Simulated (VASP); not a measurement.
Here is a VASP 6.6.1 calculation.

POSCAR

```
YN
1.0
    0.0000000000      2.6337218772      2.6337218772
    2.7380172635      0.0000000000      2.6337218772
    2.7380172635      2.6337218772      0.0000000000
Y N
1 1
Direct
    0.0000000000      0.0000000000      0.0000000000
    0.2500000000      0.2500000000      0.2500000000
```

Contents of INCAR.step1:

```
SYSTEM = YN
ALGO = Normal
EDIFF = 1E-4
ENCUT = 520
GGA = PE
ISMEAR = 0
LASPH = .TRUE.
LCHARG = .FALSE.
LREAL = .FALSE.
LWAVE = .TRUE.
NBANDS = 15
NELM = 100
PREC = Accurate
SIGMA = 0.01
```

INCAR.step2

```
SYSTEM = YN
ALGO = Normal
EDIFF = 1E-6
ENCUT = 520
ISIF = 2
ISMEAR = 0
ISTART = 1
LASPH = .TRUE.
LCHARG = .FALSE.
LMIXTAU = .TRUE.
LREAL = .FALSE.
LWAVE = .FALSE.
METAGGA = R2SCAN
NBANDS = 15
NELM = 100
PREC = Accurate
SIGMA = 0.01
```

KPOINTS

```
k-points
0
G
  8 8 8
  0 0 0
```

Potentials or basis: VASP PAW PBE potentials, release 64 (Y_sv, N).

Command:

```bash
$ cat potpaw_PBE.64/Y_sv/POTCAR potpaw_PBE.64/N/POTCAR > POTCAR
$ cp INCAR.step1 INCAR
$ mpirun -np 1 vasp_std > vasp.out
$ cp INCAR.step2 INCAR
$ mpirun -np 1 vasp_std > vasp.out
```

Task: Estimate the pressure.

Result: -4.5 GPa.

Task: Estimate the band gap on the k mesh.

Result: 2.38 eV, indirect (least direct gap 2.48 eV).

Stress tensor (GPa, compression positive):
```
-5.65  0.00  0.00
 0.00 -3.86  0.00
 0.00  0.00 -3.86
```

Caveat: the PAW data sets were made with another functional, which shifts forces and pressure a little. A k mesh can miss the band edges.

Cost: the r2SCAN single point behind this (2 atoms in its input) needed 1.8 min (wall time) on one MPI rank of Intel Xeon Platinum 8488C (Sapphire Rapids). The host was shared, so the time is rough.
